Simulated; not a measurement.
Input and command of a calculation (plane waves; scalar-relativistic PAW potentials unless the input names others):

```yaml
crystal:
  lattice:
    - [3.2169034522, 0.0, 0.0]
    - [-1.6084517261, 2.7859201111, 0.0]
    - [0.0, 0.0, 30.0]
  atoms:
    - { symbol: TIx, position: [0.3333333333, 0.6666666667, 0.5353881346] }
    - { symbol: Ti, position: [0.6666666667, 0.3333333333, 0.4646118654] }
    - { symbol: C, position: [0.0, 0.0, 0.5] }
  periodic: [true, true, false]
basis:
  ecutwfc: 420
kpoints:
  mp_grid: { grid: [18, 18, 1] }
hamiltonian:
  xc: pbe
  dispersion: d3bj
scf:
  occupations: { method: gaussian, width: 0.1 }
  max_iter: 100
output:
  forces: true
  eigenvalues: true
  stress: true
```

```bash
dft run input.yaml --threads 1 --pin off --max-ram 2560MiB --backend cpu --events-out ev --progress --plain --runs-dir out
```

Problem. What will the program do with this input?

Solution. The program refuses it, because of an unknown element (crystal.atoms[0].symbol: "Ti" → "TIx"). With the sound run's settings it is accepted.

Abridged log:
```
Error: YAML parse error: error: line 7 column 17: `TIx` is not an element symbol (H … Og, case-exact)
 --> <input>:7:17
  |
5 |     - [0.0, 0.0, 30.0]
6 |   atoms:
7 |     - { symbol: TIx, position: [0.3333333333, 0.6666666667, 0.5353881346] }
  |                 ^ `TIx` is not an element symbol (H … Og, case-exact)
8 |     - { symbol: Ti, position: [0.6666666667, 0.3333333333, 0.4646118654] }
9 |     - { symbol: C, position: [0.0, 0.0, 0.5] }
  |
```